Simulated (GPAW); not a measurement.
A calculation with GPAW 26.7.0 of GePd (cli, structure from a POSCAR):

File POSCAR:

```
GePd
1.0
    3.1716700000      0.0000000000      0.0000000000
    0.0000000000      3.1716700000      0.0000000000
    0.0000000000      0.0000000000      3.1716700000
Ge Pd
1 1
Direct
    0.0000000000      0.0000000000      0.0000000000
    0.5000000000      0.5000000000      0.5000000000
```

Potentials or basis: GPAW PAW data sets (gpaw-data 1.2.1), pw.

The run is started by

```sh
$ OMP_NUM_THREADS=1 gpaw run POSCAR -p 'mode=PW(600),xc=PBE,kpts={size:(8,8,8),gamma:True},occupations={name:fermi-dirac,width:0.05},nbands=20,convergence={density:1e-05,energy:1e-05},maxiter=150,txt=gpaw.txt' --properties efs -w gs.gpw
```

The cell was built by a generator and needn't be a form met in nature.

**Question.** Write the same calculation in another form: ASE script, structure typed inline.

**Answer.** As run:

The input run.py:

```python
from ase import Atoms
from ase.dft.bandgap import bandgap
from ase.io import write
from ase.units import GPa
from gpaw import GPAW, PW

atoms = Atoms(['Ge', 'Pd'],
              cell=[[3.17167, 0.0, 0.0],
                    [0.0, 3.17167, 0.0],
                    [0.0, 0.0, 3.17167]],
              scaled_positions=[[0.0, 0.0, 0.0],
                                [0.5, 0.5, 0.5]],
              pbc=True)

calc = GPAW(mode=PW(600),
            xc='PBE',
            kpts={'size': (8, 8, 8), 'gamma': True},
            occupations={'name': 'fermi-dirac', 'width': 0.05},
            nbands=20,
            convergence={'density': 1e-05, 'energy': 1e-05},
            maxiter=150,
            txt='gpaw.txt')
atoms.calc = calc
energy = atoms.get_potential_energy()
forces = atoms.get_forces()
stress = atoms.get_stress()
calc.write('gs.gpw')
write('result.traj', atoms)
print(f'Energy: {energy:.6f} eV')
print('Forces (eV/A):')
print(forces.round(4))
print('Stress (GPa):', (stress / GPa).round(3))
print('Fermi level:', round(calc.get_fermi_level(), 4), 'eV')
print(f'Gap: {bandgap(calc)[0]:.4f} eV, direct: {bandgap(calc, direct=True)[0]:.4f} eV')
```

Potentials or basis: GPAW PAW data sets (gpaw-data 1.2.1), pw.

The run is started by

```console
$ OMP_NUM_THREADS=1 python run.py
```

Both were run:

|  | cli, structure from a POSCAR | ASE script, structure typed inline |
| --- | --- | --- |
| Pressure | 0.3 GPa | 0.3 GPa |
| Band gap on the k mesh | none (metal or under the smearing width) | none (metal or under the smearing width) |

Keys that steer only the numerical path or the files written may differ.

Time and hardware: two timed runs behind this (PBE single point; inputs of 2 atoms) took 17 s of wall time each, on one thread of Arm Neoverse V1. The hosts were shared, so the times are rough.
